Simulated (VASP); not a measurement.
A run of VASP 6.6.1 is set up as follows.

File INCAR:

```
PREC = Accurate
ENCUT = 520
EDIFF = 1E-7
ISMEAR = 0
SIGMA = 0.02
LREAL = F
LASPH = T
NELM = 100
ALGO = Normal
ISIF = 3
LWAVE = F
LCHARG = F
GGA = PE
IBRION = 2
NSW = 80
EDIFFG = -0.002
PSTRESS = 1040.0
KPAR = 4
```

KPOINTS

```
regular mesh
0
Gamma
  4 4 4
```

File POSCAR:

```
MgO2
1.0
   -1.9997000000      1.9997000000      2.3729000000
    1.9997000000     -1.9997000000      2.3729000000
    1.9997000000      1.9997000000     -2.3729000000
Mg O
2 4
Direct
    0.2500000000      0.2500000000      0.0000000000
    0.7500000000      0.7500000000      0.0000000000
    0.1151000000      0.6151000000      0.7302000000
    0.6151000000      0.8849000000      0.5000000000
    0.8849000000      0.3849000000      0.2698000000
    0.3849000000      0.1151000000      0.5000000000
```

Potentials or basis: VASP PAW PBE potentials, release 64 (Mg, O).

The run is started by

```sh
$ cat potpaw_PBE.64/Mg/POTCAR potpaw_PBE.64/O/POTCAR > POTCAR
$ mpirun -np 4 vasp_std > vasp.out
```

Task: Estimate the band gap on the k mesh.

Result: 3.73 eV, indirect (least direct gap 4.93 eV).

Task: What does it give for the relaxed volume?

Result: 6.28 Å³/atom.

Final structure:
```
Mg O
1.0
    -1.99725    1.99725    2.35990
     1.99725   -1.99725    2.35990
     1.99725    1.99725   -2.35990
Mg O
2 4
Cartesian
  0.0000 0.0000 1.1799
  0.0000 0.0000 3.5398
  2.4953 0.4981 0.0000
  1.4992 0.4981 2.3599
  -0.4981 1.4992 2.3599
  0.4981 1.4992 0.0000
```

Caveat: the k mesh is coarse (spacing up to 0.56 Å⁻¹), so the values aren't converged; the cell is relaxed towards a set pressure, so the enthalpy falls and the energy may rise. A k mesh can miss the band edges.

Cost: the PBE cell relaxation behind this (6 atoms in its input) took 31 s (wall time) on 4 MPI ranks of Intel Xeon 6975P-C (Granite Rapids). The host was shared with other jobs, which can slow a run.
